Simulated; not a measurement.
# CrGe (zincblende type): a single-point run

Wanted: a converged single-point run for CrGe (zincblende type), and a check of what comes out. The structure is shown as the input types it.

Computed with an electronic-structure code (DFT, PBEsol, all-electron LAPW, scalar-relativistic, unless a step's input says otherwise).

1 further run of the same task is left out (it didn't finish).

## (1) Starting point

Symmetry: F-43m, No. 216, cubic system. Conventional cell: a = 5.018 Å, b = 5.018 Å, c = 5.018 Å, α = 90.00°, β = 90.00°, γ = 90.00°. Cr (site symmetry -43m) has 4 Ge at 2.17 Å as nearest neighbours. Around Ge (site symmetry -43m) lie 4 Cr at 2.17 Å.

Structure file:

```cif
data_structure
_symmetry_space_group_name_H-M 'F-43m'
_symmetry_Int_Tables_number 216
_cell_length_a 5.0175
_cell_length_b 5.0175
_cell_length_c 5.0175
_cell_angle_alpha 90.000
_cell_angle_beta 90.000
_cell_angle_gamma 90.000
_cell_volume 126.32
loop_
_atom_site_label
_atom_site_type_symbol
_atom_site_symmetry_multiplicity
_atom_site_Wyckoff_symbol
_atom_site_fract_x
_atom_site_fract_y
_atom_site_fract_z
_atom_site_occupancy
Cr1 Cr 4 a 0.00000 0.00000 0.00000 1
Ge1 Ge 4 d 0.25000 0.25000 0.75000 1
```

## (2) Running it

The input, input.yaml:

```yaml
crystal:
  lattice:
    - [0.0, 2.5087578786, 2.5087578786]
    - [2.5087578786, 0.0, 2.5087578786]
    - [2.5087578786, 2.5087578786, 0.0]
  atoms:
    - { symbol: Cr, position: [0.0, 0.0, 0.0], spin: 2.0 }
    - { symbol: Ge, position: [0.25, 0.25, 0.25] }
magnetization:
  spin_polarized: true
kpoints:
  mp_grid: { grid: [12, 12, 12] }
scf:
  occupations: { method: gaussian, width: 2.0 }
  max_iter: 75
hamiltonian:
  xc: pbesol
  pseudopotentials: { kind: all_electron, lapw: { basis_error: 0.001 } }
output:
  forces: true
  stress: true
  eigenvalues: true
  populations: true
```

Run with:

```sh
> dft run input.yaml --threads 1 --pin off --max-ram 3072MiB --backend cpu --events-out ev --progress --plain --runs-dir out
```

What happens when this is run?

The program finished normally, with warnings (seeded moment not kept). It gives a pressure of 41 GPa, which is large; a structure far from rest gives such values too, whatever the setting.

The suspect setting: scf.occupations.method is gaussian; scf.occupations.width is 2.0. The width is far wider than usual, so occupations near the Fermi level are blurred and the entropy term grows.

The test: set scf.occupations.method to fermi_dirac and scf.occupations.width to 0.05.

Of two timed runs behind this (inputs of 2 atoms), the shorter took 92 s of wall time and the longer 1.8 min, on one thread of Arm Neoverse V2. The hosts were shared, so the times are rough. The program was a development build.
